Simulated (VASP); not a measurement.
## From VASP inputs to the unnamed code: CdTe (strained zincblende)

INCAR

```
LWAVE = .FALSE.
NBANDS = 16
LREAL = .FALSE.
ISMEAR = 0
IBRION = -1
ALGO = Normal
LCHARG = .TRUE.
ENCUT = 520
LELF = .TRUE.
ISIF = 2
PREC = Accurate
NSW = 0
SIGMA = 0.01
METAGGA = R2SCAN
LASPH = .TRUE.
NELM = 120
EDIFF = 1E-7
```

KPOINTS

```
KPOINTS created by Atomic Simulation Environment
0
Gamma
6 6 6
0 0 0
```

KPOINTS_OPT

```
special points
7
Reciprocal
0.0000000000 0.0000000000 0.0000000000 1
-0.5000000000 -0.5000000000 0.0000000000 1
-0.3750000000 -0.3750000000 0.2500000000 1
-0.3750000000 0.0000000000 0.3750000000 1
0.0000000000 0.0000000000 0.5000000000 1
-0.5000000000 -0.2500000000 0.2500000000 1
-0.0208330000 0.0026040000 0.0182290000 1
```

POSCAR

```
Cd Te
 1.0000000000000000
    -0.1183603717000000    3.2599933980000002    3.2599933980000002
     3.2599933980000002   -0.1183603717000000    3.2599933980000002
     3.2599933980000002    3.2599933980000002   -0.1183603717000000
 Cd  Te
   1   1
Cartesian
 -0.0219872965531775 -0.0219872965531775 -0.0219872965531775
  1.6223939026281780  1.6223939026281777  1.6223939026281782
```

VASP ran with the recommended PBE PAW datasets (18 valence electrons in the cell).

Q: Write an unnamed-code input for this cell and level of theory.

A: 

```yaml
crystal:
  lattice:
    - [-0.1183603717, 3.259993398, 3.259993398]
    - [3.259993398, -0.1183603717, 3.259993398]
    - [3.259993398, 3.259993398, -0.1183603717]
  atoms:
    - { symbol: Cd, position: [-0.0034346422, -0.0034346422, -0.0034346422] }
    - { symbol: Te, position: [0.2534346422, 0.2534346422, 0.2534346422] }
kpoints:
  mp_grid: { grid: [6, 6, 6] }
  band_path:
    path:
      - [0.0, 0.0, 0.0]
      - [-0.5, -0.5, 0.0]
      - [-0.375, -0.375, 0.25]
      - [-0.375, 0.0, 0.375]
      - [0.0, 0.0, 0.5]
      - [-0.5, -0.25, 0.25]
      - [-0.020833, 0.002604, 0.018229]
    npoints: 1
hamiltonian:
  xc: r2scan
scf:
  occupations: { method: fixed }
  n_extra_bands: 4
output:
  forces: true
  stress: true
  eigenvalues: true
  write_density: true
  write_potential: true
  elf: true
  volumetric_format: npy
```

Other inputs would serve too.

```
                               VASP   unnamed
gap between bands v and c   0.89 eV   0.91 eV
         least direct gap   0.89 eV   0.91 eV
                 pressure  -1.3 GPa  -1.3 GPa
```

Each program uses its own PAW datasets. VASP's cell holds 18 valence electrons and the unnamed code's 36. The unnamed code's stress includes a Pulay correction; VASP's doesn't.

Run time: the r2SCAN single point behind this (2 atoms in its input) took 2.2 min of wall time on one MPI rank of Intel Xeon Platinum 8488C. Command: `mpirun -np 1 vasp_std`. The host was shared with other jobs.
